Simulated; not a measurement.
**Polymorphs of TePb4Se3**

Level of theory: DFT PBE, scalar-relativistic, plane waves, PAW. All cells share a 420 eV cutoff and Γ-centred k meshes spaced at most about 0.3 Å⁻¹ (2π included). No spin polarisation.

Energies over the elements count from the elements' standard structures at the same level, with no fitted energy shifts.

Temperature and zero-point effects are left out. Larger cells and other orderings weren't all tried, so the list isn't exhaustive. These runs have no spin–orbit coupling, which can matter for Pb and Te. Kohn–Sham gaps at this level usually fall short of measured ones. The missing spin–orbit coupling can work the other way here. The reference forms of Se and Te are held partly by dispersion forces, which this level lacks.

Invented guesses were relaxed alike, and ends that match in structure were merged. ΔE counts from the first row. Coordination counts Se or Te atoms around Pb (for each partner element, those within 1.25 times its shortest distance or 1.15 times the sum of covalent radii, where it is the nearest in units of that sum or under 1.3; the shortest distance is added where it exceeds 1.18 times the sum of covalent radii; a slash parts the counts of unlike sites). The ends were matched against large subsets of the Crystallography Open Database and the Materials Project, so a missing match doesn't prove that a structure is unreported.

| # | reached from | type and space group | atoms | Å³/atom | coordination | ΔE (meV/atom) | gap on mesh (eV) | in databases |
| --- | --- | --- | --- | --- | --- | --- | --- | --- |
| 1 | Te and Se ordered on rock salt sites | P4/mmm (No. 123) | 8 | 31.5 | Pb 6 | 0 | 0.26 | no match |
| 2 | Te and Se ordered on rock salt sites | I4/mmm (No. 139) | 8 | 31.5 | Pb 6 | 1 | 0.28 | no match |
| 3 | Te and Se ordered on rock salt sites | Pm-3m (No. 221) | 8 | 31.5 | Pb 6/6 from 3.2 Å | 6 | 0.30 | no match |

The first two are tied within the noise. The first: Space group P4/mmm (No. 123), tetragonal, a = 4.469 Å, c = 12.610 Å. Around Te lie 6 Pb at 3.16–3.25 Å; Pb on a site of symmetry 4mm has 5 Se at 3.06–3.16 Å and 1 Te at 3.25 Å; Pb on a site of symmetry 4/mmm is surrounded by 4 Te at 3.16 Å and 2 Se at 3.18 Å; around Pb on a second site of symmetry 4/mmm lie 6 Se at 3.12–3.16 Å; Se on a site of symmetry 4mm has 6 Pb at 3.12–3.18 Å; 1 more site not described. Its energy over the elements is −0.506 eV/atom. A negative formation energy is needed for stability but isn't enough: competing phases decide. An observed structure of this formula, if there is one, may be missing.

Space group P4/mmm (No. 123). a = 4.469 Å, b = 4.469 Å, c = 12.610 Å, α = 90.00°, β = 90.00°, γ = 90.00°
```csv
atom,site,symmetry,x,y,z
Te,1a,4/mmm,0.0000,0.0000,0.0000
Pb,2g,4mm,0.0000,0.0000,0.7425
Pb,1c,4/mmm,0.5000,0.5000,0.0000
Pb,1d,4/mmm,0.5000,0.5000,0.5000
Se,2h,4mm,0.5000,0.5000,0.2523
Se,1b,4/mmm,0.0000,0.0000,0.5000
```

The second: Space group I4/mmm (No. 139), tetragonal, a = 6.321 Å, c = 12.607 Å. Te has 6 Pb at 3.16–3.26 Å; Pb on a site of symmetry mmm is surrounded by 4 Se at 3.15–3.16 Å and 2 Te at 3.16 Å; around Pb on a site of symmetry 4mm lie 5 Se at 3.05–3.16 Å and 1 Te at 3.26 Å; Se on a site of symmetry -4m2 is surrounded by 6 Pb at 3.15–3.16 Å; 1 more site not described. Counting Se or Te atoms around Pb, the first and the second both have Pb 6. Cells relaxed within their symmetry can be saddle points.

```cif
data_structure
_symmetry_space_group_name_H-M 'P 1'
_symmetry_Int_Tables_number 1
_cell_length_a 7.7277
_cell_length_b 7.7277
_cell_length_c 7.7277
_cell_angle_alpha 131.714
_cell_angle_beta 131.714
_cell_angle_gamma 70.680
_cell_volume 251.90
loop_
_atom_site_label
_atom_site_type_symbol
_atom_site_fract_x
_atom_site_fract_y
_atom_site_fract_z
_atom_site_occupancy
Te1 Te 0.50000 0.50000 0.00000 1
Pb1 Pb 0.00000 0.50000 0.50000 1
Pb2 Pb 0.75836 0.75836 0.00000 1
Pb3 Pb 0.50000 0.00000 0.50000 1
Pb4 Pb 0.24164 0.24164 0.00000 1
Se1 Se 0.75000 0.25000 0.50000 1
Se2 Se 0.25000 0.75000 0.50000 1
Se3 Se 0.00000 0.00000 0.00000 1
```
